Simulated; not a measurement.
Theory: DFT PBE, scalar-relativistic, plane waves, PAW. Cutoff 420 eV, Γ-centred meshes of about 0.25 Å⁻¹ or finer for metals and 0.3 Å⁻¹ for insulators (2π included), Gaussian smearing. No spin polarisation.

A search over trial structures of ZrTa3N4 gave this relaxed cell.

```cif
data_structure
_symmetry_space_group_name_H-M 'P-6m2'
_symmetry_Int_Tables_number 187
_cell_length_a 2.9874
_cell_length_b 2.9874
_cell_length_c 11.6370
_cell_angle_alpha 90.000
_cell_angle_beta 90.000
_cell_angle_gamma 120.000
_cell_volume 89.94
loop_
_atom_site_label
_atom_site_type_symbol
_atom_site_symmetry_multiplicity
_atom_site_Wyckoff_symbol
_atom_site_fract_x
_atom_site_fract_y
_atom_site_fract_z
_atom_site_occupancy
Zr1 Zr 1 a 0.00000 0.00000 0.00000 1
Ta1 Ta 1 b 0.00000 0.00000 0.50000 1
Ta2 Ta 2 g 0.00000 0.00000 0.74810 1
N1 N 2 h 0.33333 0.66667 0.62320 1
N2 N 2 h 0.33333 0.66667 0.86612 1
```

**Question.** Is this structure dynamically stable?

**Answer.** As far as tested, yes. The phonons on a 3×3×1 q mesh of the computed 8-atom cell show no imaginary mode. (Phonon run: 12×12×4 k mesh, Gaussian smearing of 0.10 eV.) After random moves of the atoms it relaxes back. The optical modes at Γ run from 93 to 589 cm⁻¹. Around Zr lie 6 N at 2.32 Å, 2 Ta at 2.93 Å and 6 Zr at 2.99 Å; Ta on a site of symmetry -6m2 is surrounded by 6 N at 2.24 Å and 8 Ta at 2.89–2.99 Å; around Ta on a site of symmetry 3m lie 6 N at 2.20–2.26 Å, 7 Ta at 2.89–2.99 Å and 1 Zr at 2.93 Å; N on its first site is surrounded by 6 Ta at 2.24–2.26 Å; 1 more site not described.

These runs have no spin–orbit coupling, which can matter for Ta. Phonons of metals hang on the k mesh and the smearing.

Wall-clock times, where recorded: PBE cell relaxation (8 atoms), 2 min on one thread; PBE phonon run, 19 min on 3 threads. They ran on Intel Xeon Platinum 8259CL (Skylake/Cascade Lake). Launch command of the longer: `dft run input.yaml --threads 3 --pin off --max-ram 7680MiB --backend cpu --events-out ev --progress --plain --runs-dir out`. The times give a sense of scale, and aren't a controlled comparison. The hosts were shared with other jobs. The program was a development build.
